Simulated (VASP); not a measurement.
**BAs: single point with HSE06**

Crystal: BAs.

```
B As
1.0
     0.00912    2.38974    2.38974
     2.38974    0.00912    2.38974
     2.38974    2.38974    0.00912
B As
1 1
Direct
  0.00016 0.00016 0.00016
  0.24984 0.24984 0.24984
```

The cell was built by a generator and needn't be a form met in nature.

The cell isn't the ideal one: epitaxial_111 strain -0.5%.

| Quantity | Value |
| --- | --- |
| Program | VASP 6.6.1 |
| Task | single point |
| Functional | HSE06 |
| Potentials or basis | VASP PAW PBE potentials, release 64 (B, As) |
| Cutoff | 520 eV |
| k mesh | 6 × 6 × 6 |
| Occupations | gaussian, width 0.01 eV |
| Spin | no spin polarisation |
| Dipole correction | no |
| Exchange at q = 0 | truncated |
| Grid for exact exchange (PRECFOCK) | Normal |
| Screening parameter | 0.2079 1/A |
| Further INCAR settings | ALGO = Normal; EDIFF = 1e-06; NBANDS = 11 |

```json
{
  "Pressure": "0.1 GPa",
  "Band gap on the k mesh": "1.93 eV, indirect (least direct gap 4.04 eV)"
}
```

Forces on the atoms (eV/Å):
```
B    0.001  0.001  0.001
As  -0.001 -0.001 -0.001
```

Stress tensor (GPa, compression positive):
```
 0.05 -0.61 -0.61
-0.61  0.05 -0.61
-0.61 -0.61  0.05
```

Levels at points of the mesh, in eV from the valence-band top:
| k point | band 2 | band 3 | band 4 | band 5 | band 6 | band 7 |
| --- | --- | --- | --- | --- | --- | --- |
| (0.00, 0.00, 0.00) | -0.04 | 0.00 | 0.00 | 4.04 | 4.14 | 4.14 |
| (0.50, 0.00, 0.00) | -9.74 | -2.03 | -2.02 | 3.55 | 5.65 | 5.70 |
| (0.50, 0.50, 0.00) | -9.52 | -4.53 | -4.46 | 2.04 | 2.15 | 12.96 |
| (0.50, 0.50, 0.50) | -9.75 | -1.97 | -1.97 | 3.65 | 5.72 | 5.72 |

It took 9.5 min on 1 thread of AMD EPYC 9R45 96-Core Processor (Zen 5), with other jobs on the host, peak memory 0.24 GiB.

Caveat: the PAW data sets were made with another functional, which shifts forces and pressure a little. A k mesh can miss the band edges.
